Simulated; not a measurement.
Computed with DFT PBE, scalar-relativistic, plane waves, PAW. Settings: cutoff 420 eV, Γ-centred meshes spaced at most about 0.3 Å⁻¹, and about 0.25 Å⁻¹ or finer for metals (2π included), Gaussian smearing. No spin polarisation in the final relaxations.

Each of these unrelaxed guesses is relaxed in cell and atoms within its symmetry. A guess keeps its type if space group and coordination stay and the shape of the cell changes little (axis ratios within about 15 %, angles within 6°); the volume may change.

1. Al3N2

Space group P4/mmm (No. 123). a = 3.549 Å, b = 3.549 Å, c = 5.700 Å, α = 90.00°, β = 90.00°, γ = 90.00°
```
atom  site  symmetry       x       y       z
  Al    2h       4mm  0.5000  0.5000  0.7879
  Al    1d     4/mmm  0.5000  0.5000  0.5000
   N    1c     4/mmm  0.5000  0.5000  0.0000
   N    1b     4/mmm  0.0000  0.0000  0.5000
```

2. Ni2O (collinear spin from parallel moments)

Space group P6_3/mmc (No. 194). a = 2.356 Å, b = 2.356 Å, c = 16.173 Å, α = 90.00°, β = 90.00°, γ = 120.00°
```
atom  site  symmetry       x       y       z
  Ni    4f       3m. 0.3333  0.6667  0.9363
   O    2a      -3m. 0.0000  0.0000  0.0000
```

3. La2SnO

Space group P4/mmm (No. 123). a = 4.142 Å, b = 4.142 Å, c = 5.635 Å, α = 90.00°, β = 90.00°, γ = 90.00°
```csv
atom,site,symmetry,x,y,z
La,1c,4/mmm,0.5000,0.5000,0.0000
La,1b,4/mmm,0.0000,0.0000,0.5000
Sn,1a,4/mmm,0.0000,0.0000,0.0000
O,1d,4/mmm,0.5000,0.5000,0.5000
```

Question: Which guesses survive the relaxation?

Answer: Guess 3 keeps its type.

| guess | kept | start group | end group | V start (Å³/atom) | V end | b/a and c/a, end over start | nearest neighbours start | nearest neighbours end |
| --- | --- | --- | --- | --- | --- | --- | --- | --- |
| 1 | no | P4/mmm | P4/mmm | 14.4 | 16.2 | 1.00, 2.54 | Al 1/2, N 2/4 | Al 1/4, N 2/4 |
| 2 | no | P6_3/mmc | P6_3/mmc | 13.0 | 10.2 | 1.00, 0.56 | Ni 3, O 6 | Ni 4, O 6 |
| 3 | yes | P4/mmm | P4/mmm | 24.2 | 28.1 | 1.00, 1.05 | La 6, O 6, Sn 6 | La 6, O 6, Sn 6 |

Neighbours count within 15 % of an atom's shortest distance; end groups are read at 0.02 Å (0.05 Å in metals).

No dispersion correction is applied, so the spacing and binding between layers, chains or molecules are poorly described (Al3N2 P4/mmm). In Al3N2 P4/mmm an odd number of electrons in the primitive cell allows no gap without spin; a larger cell or a magnetic state could open one. No Hubbard U is applied to the 3d shell of Ni. Trial moments died out on the coarse mesh in Ni2O P6_3/mmc; another magnetic start might hold. Cells relaxed within their symmetry can be saddle points.

In counts of neighbours, a slash parts the counts of unlike sites.

Wall time of the runs, where recorded: PBE single point (6 atoms), 16 s; PBE cell relaxation (3 runs, 4 to 6 atoms), 57 s to 2 min each. They ran on one thread of Arm Neoverse V1 or Arm Neoverse V2. Launch command: `dft run input.yaml --threads 1 --pin off --max-ram 2560MiB --backend cpu --events-out ev --progress --plain --runs-dir out`. This isn't a like-for-like benchmark. The hosts were shared with other jobs. The program was a development build.
